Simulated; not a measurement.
Computed with DFT PBE, scalar-relativistic, plane waves, PAW. All cells share a 420 eV cutoff and Γ-centred k meshes spaced at most about 0.3 Å⁻¹ (about 0.25 or finer for metals, 2π included). No spin polarisation.

These are static total energies at zero pressure.

Two relaxed structures of CaY₃Os:

A. Space group Pm-3m (No. 221), cubic, a = 5.473 Å. Around Ca lie 12 Y at 3.87 Å; around Y lie 2 Os at 2.74 Å, 4 Ca at 3.87 Å and 8 Y at 3.87 Å; Os has 6 Y at 2.74 Å.

B. Space group P6_3/mmc (No. 194), hexagonal, a = 7.708 Å, c = 6.161 Å. Ca is surrounded by 12 Y at 3.77–3.85 Å; Y has 2 Os at 2.74 Å, 4 Ca at 3.77–3.85 Å and 8 Y at 3.77–3.93 Å; Os has 6 Y at 2.74 Å and 2 Os at 3.08 Å.

Question: Which form is favoured at zero pressure, and by what margin per atom?

Answer: B is lower, by 33 meV/atom. A has the antiperovskite type, space group Pm-3m (No. 221), 32.8 Å³/atom and no gap on its mesh; B has space group P6_3/mmc (No. 194), 31.7 Å³/atom and no gap. Counting all near atoms (those within 1.25 times the shortest distance at each site; a plus sign parts nearer from farther groups), A has Ca 12+8, Y 2, Os 6 and B has Ca 12+6, Y 2, Os 6+2. The denser one is the lower, and pressure would at first widen the difference. Both come from invented guesses.

Spin–orbit coupling, which can matter for Os, is left out. Cells relaxed within their symmetry can be saddle points.
